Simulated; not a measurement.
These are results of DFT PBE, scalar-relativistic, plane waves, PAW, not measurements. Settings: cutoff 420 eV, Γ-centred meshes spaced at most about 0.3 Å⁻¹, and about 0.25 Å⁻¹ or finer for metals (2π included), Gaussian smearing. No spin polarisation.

These are static total energies at zero pressure.

**Question.** Order these relaxed structures of Mo5Rh by energy, lowest first, with the energy over the lowest of them.
A.

Space group Cmmm (No. 65). a = 3.215 Å, b = 4.394 Å, c = 13.175 Å, α = 90.00°, β = 90.00°, γ = 90.00°
| atom | site | symmetry | x | y | z |
| --- | --- | --- | --- | --- | --- |
| Mo | 4k | mm2 | 0.0000 | 0.0000 | 0.3299 |
| Mo | 4l | mm2 | 0.5000 | 0.0000 | 0.1614 |
| Mo | 2c | mmm | 0.5000 | 0.0000 | 0.5000 |
| Rh | 2a | mmm | 0.0000 | 0.0000 | 0.0000 |

B.

Space group P4/mmm (No. 123). a = 3.168 Å, b = 3.168 Å, c = 9.331 Å, α = 90.00°, β = 90.00°, γ = 90.00°
| atom | site | symmetry | x | y | z |
| --- | --- | --- | --- | --- | --- |
| Mo | 2g | 4mm | 0.0000 | 0.0000 | 0.3305 |
| Mo | 2h | 4mm | 0.5000 | 0.5000 | 0.1707 |
| Mo | 1d | 4/mmm | 0.5000 | 0.5000 | 0.5000 |
| Rh | 1a | 4/mmm | 0.0000 | 0.0000 | 0.0000 |

**Answer.** A (0 meV/atom), B (86 meV/atom). Counting all near atoms (those within 1.25 times the shortest distance at each site; a plus sign parts nearer from farther groups): A has Mo 8+6, Rh 8+6; B has Mo 8+6, Rh 8+6. Both come from invented guesses. The lowest form computed isn't among them: it has Mo and Rh ordered on bcc sites, space group P4/nmm (No. 129), 15.6 Å³/atom and lies 9 meV/atom below the best shown.

Cells relaxed within their symmetry can be saddle points. Some structure types and database cells were kept out of the candidates from the start, so a known form may be missing.
